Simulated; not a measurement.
Input

```yaml
crystal:
  lattice:
    - [0.0, 2.4604147473, 2.4604147473]
    - [2.4604147473, 0.0, 2.4604147473]
    - [2.4604147473, 2.4604147473, 0.0]
  atoms:
    - { symbol: Mn, position: [0.125, 0.125, 0.125], spin: 2.088 }
    - { symbol: Mn, position: [0.875, 0.875, 0.875], spin: -2.088 }
hamiltonian:
  xc: pbe
  pseudopotentials:
    kind: paw
    paw:
      Mn: "pseudopotentials/Mn.paw"
basis:
  ecutwfc: 420
  fft_grid_basis: typed
kpoints:
  mp_grid: { grid: [12, 12, 12], shift: [0, 0, 0] }
magnetization:
  spin_polarized: true
scf:
  occupations: { method: fermi_dirac, width: 0.05 }
  lower_state_search: "off"
output:
  stress: true
```

Terminal output

```
Engine: dft, x86_64-unknown-linux-gnu
Pseudopotentials: kind: paw
Pseudopotential: Mn, paw, valence charge 15, recommended cutoff 420 eV (normal) 
Functional definition: PBE
  parameter kappa = 0.804
  parameter beta = 0.06672455060314922
  exchange = pbe_x(kappa = kappa, mu = beta*pi^2/3)
  correlation = pbe_c(beta = beta)
Crystal: 2 atoms, lattice volume = 29.789 Å³
Basis set: ecut = 420 eV, 561 PW (Γ)
Bands: 22, of which v1, the nominal top of the filled ones, is band 15 counted from 1 (14 counted from 0)
Symmetry: 24 space group operations
Space group: F-43m (ITA 216), of the structure as read, at distance tolerance 3.1e-5 Å
Magnetic group: BNS 227.130 (UNI 1632), of the structure as read, at distance tolerance 3.1e-5 Å
k-points: 72 of 1728 (time reversal used)
Non-local potential: Mn, projectors of the file, l = 0: 3, l = 1: 2, l = 2: 3, l = 3: 1
PAW form: soft (Blöchl's): semilocal exchange-correlation on the pseudo side does not see the compensation charge
PAW one-centre angular grid: Mn, 590 points (default); XC on 64 Gauss nodes
Initial density: superposition of atomic densities (chi_scale 0.1, normalization cell)
Starting moments: Σ|m| = 4.176 μB on 2 of 2 sites
Starting magnetic order: antiferromagnet; an inversion exchanges its spin sublattices: spin-degenerate at every k-point
Initial wavefunctions: pseudopotential atomic-orbital guess
Functional: x = pbe(κ = 0.804, μ = 0.2195149727645171), c = pbe(β = 0.06672455060314922)
iter 1 solved again at ethr=2.38e-3 eV; its pass at ethr=3.10e-3 eV (dr2=7.13e-1 eV) is discarded
SCF iter   1: F=—  HF=-7795.003104 eV  |F-HF|=—  |Δ(HF+E_count)|=         —  Δρ=3.72e-2 (↑3.72e-2 ↓3.72e-2)  dr2=7.17e-1  dr2_m=1.79e-1  M=-0.000 μB ∫|m|=3.478 μB  β_m=0.30  ethr=2.38e-3  ⟨swp⟩=1.1  Hψ=16400  notcnv=0
spin=Collinear: Kerker preconditioning applied to the charge; magnetization (m = ρ↑ − ρ↓) channel mixes plain (no charge-response kernel on spin).
SCF iter   2: F=—  HF=-7794.997514 eV  |F-HF|=—  |Δ(HF+E_count)|=   5.59e-3  Δρ=2.96e-2 (↑2.96e-2 ↓2.96e-2)  dr2=4.57e-1  dr2_m=1.16e-1  M=0.000 μB ∫|m|=3.450 μB  β_m=0.30  ethr=2.38e-3  ⟨swp⟩=2.0  Hψ=4072  notcnv=0
SCF iter   3: F=—  HF=-7794.902947 eV  |F-HF|=—  |Δ(HF+E_count)|=   9.46e-2  Δρ=1.70e-2 (↑1.70e-2 ↓1.70e-2)  dr2=1.31e-2  dr2_m=7.33e-2  M=-0.000 μB ∫|m|=3.431 μB  β_m=0.30  ethr=1.52e-3  ⟨swp⟩=2.7  Hψ=5374  notcnv=0
SCF iter   4: F=—  HF=-7794.924730 eV  |F-HF|=—  |Δ(HF+E_count)|=   2.18e-2  Δρ=1.31e-2 (↑1.31e-2 ↓1.30e-2)  dr2=5.32e-3  dr2_m=4.37e-2  M=0.000 μB ∫|m|=3.420 μB  β_m=0.30  ethr=4.37e-5  ⟨swp⟩=2.0  Hψ=5905  notcnv=0  defer=88
SCF iter   5: F=—  HF=-7794.940885 eV  |F-HF|=—  |Δ(HF+E_count)|=   1.62e-2  Δρ=1.03e-2 (↑9.59e-3 ↓1.03e-2)  dr2=1.27e-3  dr2_m=2.66e-2  M=-0.001 μB ∫|m|=3.406 μB  β_m=0.30  ethr=1.77e-5  ⟨swp⟩=2.0  Hψ=6165  notcnv=0  defer=88
SCF iter   6: F=—  HF=-7794.949098 eV  |F-HF|=—  |Δ(HF+E_count)|=   8.21e-3  Δρ=9.18e-3 (↑9.18e-3 ↓7.04e-3)  dr2=1.91e-3  dr2_m=1.78e-2  M=0.002 μB ∫|m|=3.390 μB  β_m=0.30  ethr=4.22e-6  ⟨swp⟩=2.0  Hψ=6102  notcnv=0  defer=88
SCF iter   7: F=—  HF=-7794.953047 eV  |F-HF|=—  |Δ(HF+E_count)|=   3.95e-3  Δρ=6.76e-3 (↑6.67e-3 ↓6.76e-3)  dr2=2.39e-4  dr2_m=1.21e-2  M=-0.000 μB ∫|m|=3.374 μB  β_m=0.30  ethr=4.22e-6  ⟨swp⟩=2.1  Hψ=4734  notcnv=0  defer=88
SCF iter   8: F=—  HF=-7794.955017 eV  |F-HF|=—  |Δ(HF+E_count)|=   1.97e-3  Δρ=5.56e-3 (↑5.56e-3 ↓5.55e-3)  dr2=4.76e-5  dr2_m=8.39e-3  M=0.000 μB ∫|m|=3.361 μB  β_m=0.30  ethr=7.96e-7  ⟨swp⟩=2.0  Hψ=5845  notcnv=0  defer=88
SCF iter   9: F=—  HF=-7794.956534 eV  |F-HF|=—  |Δ(HF+E_count)|=   1.52e-3  Δρ=4.76e-3 (↑4.75e-3 ↓4.76e-3)  dr2=2.13e-5  dr2_m=6.16e-3  M=0.000 μB ∫|m|=3.346 μB  β_m=0.30  ethr=1.59e-7  ⟨swp⟩=2.0  Hψ=5658  notcnv=0  defer=88
Mixer restart at iter 9: flushing history
spin-set hold released at iteration 9 (site moments contracting): the magnetisation degrees of freedom join the quasi-Newton model from the next iteration; the mixer history was flushed
SCF iter  10: F=—  HF=-7794.957445 eV  |F-HF|=—  |Δ(HF+E_count)|=   9.12e-4  Δρ=4.07e-3 (↑4.07e-3 ↓4.07e-3)  dr2=2.02e-5  dr2_m=4.51e-3  M=0.000 μB ∫|m|=3.334 μB  β_m=0.41  ethr=7.09e-8  ⟨swp⟩=2.0  Hψ=5394  notcnv=0  defer=88
SCF iter  11: F=—  HF=-7794.959154 eV  |F-HF|=—  |Δ(HF+E_count)|=   1.71e-3  Δρ=2.20e-3 (↑2.00e-3 ↓2.20e-3)  dr2=2.15e-5  dr2_m=1.20e-3  M=-0.000 μB ∫|m|=3.281 μB  β_m=0.82  ethr=6.73e-8  ⟨swp⟩=3.0  Hψ=6199  notcnv=0  defer=88
SCF iter  12: F=—  HF=-7794.960192 eV  |F-HF|=—  |Δ(HF+E_count)|=   1.04e-3  Δρ=2.76e-3 (↑2.76e-3 ↓2.04e-3)  dr2=6.72e-3  dr2_m=5.16e-5  M=0.004 μB ∫|m|=3.203 μB  β_m=0.56  ethr=6.73e-8  ⟨swp⟩=3.0  Hψ=6708  notcnv=0  defer=89  recentre
SCF iter  13: F=—  HF=-7794.959888 eV  |F-HF|=—  |Δ(HF+E_count)|=   3.04e-4  Δρ=1.32e-3 (↑6.80e-4 ↓1.32e-3)  dr2=1.11e-3  dr2_m=4.84e-5  M=-0.002 μB ∫|m|=3.200 μB  β_m=0.49  ethr=6.73e-8  ⟨swp⟩=2.8  Hψ=6189  notcnv=0  defer=89
SCF iter  14: F=—  HF=-7794.959899 eV  |F-HF|=—  |Δ(HF+E_count)|=   1.14e-5  Δρ=3.53e-4 (↑3.53e-4 ↓2.31e-4)  dr2=1.16e-5  dr2_m=2.11e-5  M=0.000 μB ∫|m|=3.182 μB  β_m=0.54  ethr=6.73e-8  ⟨swp⟩=2.1  Hψ=5046  notcnv=0  defer=89
SCF iter  15: F=—  HF=-7794.959933 eV  |F-HF|=—  |Δ(HF+E_count)|=   3.36e-5  Δρ=1.26e-4 (↑1.20e-4 ↓1.26e-4)  dr2=5.02e-7  dr2_m=3.89e-6  M=-0.000 μB ∫|m|=3.165 μB  β_m=0.77  ethr=3.87e-8  ⟨swp⟩=2.1  Hψ=4265  notcnv=0  defer=89
SCF iter  16: F=—  HF=-7794.959943 eV  |F-HF|=—  |Δ(HF+E_count)|=   1.07e-5  Δρ=2.63e-5 (↑2.59e-5 ↓2.63e-5)  dr2=5.02e-8  dr2_m=1.65e-7  M=0.000 μB ∫|m|=3.156 μB  β_m=0.89  ethr=3.33e-10  ⟨swp⟩=3.0  Hψ=13108  notcnv=0
iter 17 did not close the SCF: its close was put off for a magnetic moment that had not settled (scf_convergence_deferred on its scf_iter line)
SCF iter  17: F=-7794.959944 eV  HF=-7794.959944 eV  |F-HF|=8.17e-9  |Δ(HF+E_count)|=   3.21e-7  Δρ=1.09e-5 (↑1.01e-5 ↓1.09e-5)  dr2=3.50e-8  dr2_m=1.70e-8  M=0.000 μB ∫|m|=3.157 μB  β_m=0.94  ethr=1.67e-10  ⟨swp⟩=4.0  Hψ=10194  notcnv=0
SCF iter  18: F=-7794.959944 eV  HF=-7794.959944 eV  |F-HF|=4.12e-9  |Δ(HF+E_count)|=   3.09e-8  Δρ=2.74e-6 (↑2.74e-6 ↓2.66e-6)  dr2=4.79e-9  dr2_m=3.84e-10  M=-0.000 μB ∫|m|=3.158 μB  ethr=1.17e-10  ⟨swp⟩=2.0  Hψ=9927  notcnv=0
SCF 1 converged in 18 iterations: F = -7794.959944 eV  dr2 = 4.79e-9
SCF converged after 18 iterations
Magnetization: -0.0000 μB (15.0000 up, 15.0000 down)
Absolute magnetization: 3.1577 μB (∫|ρ↑−ρ↓|, with the PAW one-centre terms)
Spin contamination: 0.8282 ħ² per cell (⟨S²⟩ above its minimum at these occupations)
Per-site moments (μB) at R_I (Å): [(1.4018881076000915, 0.8789474409406639), (-1.4018881595085002, 0.8789474409406639)]
Free energy (F): -7794.959944 eV
Harris-Foulkes:  -7794.959944 eV  (|F-HF|=4.12e-9)
Internal energy: -7794.954580 eV  (E = F + TS)
E sigma→0 (E₀):  -7794.957262 eV
Entropy (-TS):   -0.005363 eV (-2.682 meV/atom)
Fermi energy:    13.686711 eV
--- Per-component energies (eV) ---
  E_band       = -510.041843
  E_kinetic    = 618.251701
  E_local      = -4322.629922  (includes V_loc(G=0)·N_el)
  E_nonlocal   = 484.427388
  E_hartree    = 1800.988531
  E_xc         = -228.568844
  E_vxc        = -292.650972  (∫ρ·V_xc dr)
  E_paw        = -2600.705125  (= ΣΔE_a)
  E_vpaw       = -599.422766  (= ΣTr[D̂ρ^β])
  E_aug_tail   = -0.000020  (compensation charges beyond the density's cutoff)
  E_ewald      = -3546.718290
  E_smearing   = -0.005363  (= −TS)
  E_closure    = 0.000000  (closes the sum)
  Σ components = -7794.959944   (vs F -7794.959944, Δ=0.00e0)
--- Stress (GPa, compression-positive) ---
       10.224024       0.000000       0.000000
       -0.000000      10.224024      -0.000000
        0.000000      -0.000000      10.224024
  P = ⅓ Tr σ = 10.2240 GPa (102.240 kbar)
```

Launched by

```sh
dft run input.yaml --threads 1 --pin off --max-ram 3584MiB --backend cpu --events-out ev --progress --plain --runs-dir out
```

On 1 thread of Intel(R) Xeon(R) Platinum 8259CL CPU @ 2.50GHz (Skylake/Cascade Lake) (shared host) this took about 25 s of wall time and 25 s of CPU time.
